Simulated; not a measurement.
All numbers below come from DFT PBE, scalar-relativistic, plane waves, PAW. Cutoff 420 eV, Γ-centred meshes of about 0.25 Å⁻¹ or finer for metals and 0.3 Å⁻¹ for insulators (2π included), Gaussian smearing. No spin polarisation.

All energies are static (0 K, no zero-point motion).

Compare these two cells of Zr4Sb, each relaxed at this level.

A.

```
Zr Sb
1.0
     6.55115    0.00000    0.00000
     0.00000    6.55115    0.00000
     0.00000    0.00000    5.69567
Zr Sb
8 2
Direct
  0.65219 0.84781 0.26979
  0.84781 0.34781 0.26979
  0.15219 0.34781 0.73021
  0.84781 0.65219 0.73021
  0.65219 0.15219 0.73021
  0.34781 0.84781 0.73021
  0.34781 0.15219 0.26979
  0.15219 0.65219 0.26979
  0.50000 0.50000 0.00000
  0.00000 0.00000 0.00000
```

B.

```
Zr Sb
1.0
    -3.50671    3.50671    2.41143
     3.50671   -3.50671    2.41143
     3.50671    3.50671   -2.41143
Zr Sb
4 1
Direct
  0.50000 0.79911 0.29911
  0.50000 0.20089 0.70089
  0.79911 0.50000 0.29911
  0.20089 0.50000 0.70089
  0.00000 0.00000 0.00000
```

Task: Which would you expect to be lower, and how large is the difference?

Result: A is lower, by 0.33 eV/atom. A has space group P4/nbm (No. 125), 24.4 Å³/atom and no gap on its mesh; B has space group I4/mmm (No. 139), 23.7 Å³/atom and no gap. Counting Zr atoms around Sb (those within 1.25 times the shortest such distance or 1.15 times the sum of covalent radii; a plus sign parts nearer from farther groups), A has Sb 8 and B has Sb 8+8. The lower one is the more open, so pressure narrows the difference. In A, Zr is surrounded by 1 Zr at 2.82 Å, 2 Sb at 2.92 Å, 3 Zr at 3.19–3.29 Å and 7 Zr at 3.52–3.66 Å; around Sb lie 8 Zr at 2.92 Å. In B, Zr is surrounded by 7 Zr at 2.82–3.13 Å, 2 Sb at 3.20 Å and 2 Sb at 3.78 Å; Sb has 8 Zr at 3.20 Å and 8 Zr at 3.78 Å. Both come from trial cells of a structure search.

Spin–orbit coupling, which can matter for Sb, is left out. Trial moments fell under 0.15 μB along the way in P4/nbm and I4/mmm; another start might hold them. With atoms moved at random, A came back. B had no clear such test and can be a saddle point.

Wall-clock times, where recorded: PBE single point (2 runs, 5 to 10 atoms), 6.8 to 36 s each on one thread; PBE cell relaxation (2 runs, 5 to 10 atoms), 43 to 81 s each on one thread; PBE phonon run, 6.5 min on 3 threads. They ran on AMD EPYC 9R45 (Zen 5). Launch command of the longest: `dft run input.yaml --threads 3 --pin off --max-ram 7680MiB --backend cpu --events-out ev --progress --plain --runs-dir out`. Each time covers all that its run computed. The hosts were shared with other jobs. The program was a development build.
